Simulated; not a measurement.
# HfTa₂N₄: rattling a relaxed structure

The cell was found from a structure generator's guess, not taken from experiment.

All numbers below come from an electronic-structure code, DFT PBE, scalar-relativistic, plane waves, PAW. Cutoff 420 eV; k points 12×12×4 on the computed 7-atom cell (Γ-centred); Gaussian smearing, width 0.10 eV; no spin polarisation.

The cell below (7 atoms, space group P-3m1 (No. 164)) is relaxed within its symmetry.

```
CELL_PARAMETERS angstrom
3.41253 0.00000 0.00000
-1.70627 2.95534 0.00000
0.00000 0.00000 8.99632
ATOMIC_POSITIONS crystal
Hf 0.00000 0.00000 0.00000
Ta 0.66667 0.33333 0.66553
Ta 0.33333 0.66667 0.33447
N 0.66667 0.33333 0.88108
N 0.33333 0.66667 0.11892
N 0.66667 0.33333 0.38491
N 0.33333 0.66667 0.61509
```

For the test it was strained at random (σ = 1.5 % a component), the atoms were moved at random (σ = 0.05 Å), and all was relaxed again on a coarse 6×6×4 mesh (in the run’s order of axes) with 0.20 eV smearing, with no symmetry imposed.

These runs have no spin–orbit coupling, which can matter for Hf and Ta.

Question: Is the structure stable against such a distortion?

Answer: It returns, within 2 meV/atom of the unmoved cell on that mesh and with the same symmetry when read at 0.1 Å. So it is stable against the distortions that fit this cell and that this random move excites. Modes that don't fit the cell aren't tested.

Wall-clock times with 7 atoms in the input, where recorded: PBE single point, 5.8 s; PBE cell relaxation (2 runs), 3.8 to 5.3 min each. They ran on one thread of Arm Neoverse V1. Launch command: `dft run input.yaml --threads 1 --pin off --max-ram 2560MiB --backend cpu --events-out ev --progress --plain --runs-dir out`. Each time covers all that its run computed. The hosts were shared, so the times are rough. The program was a development build.
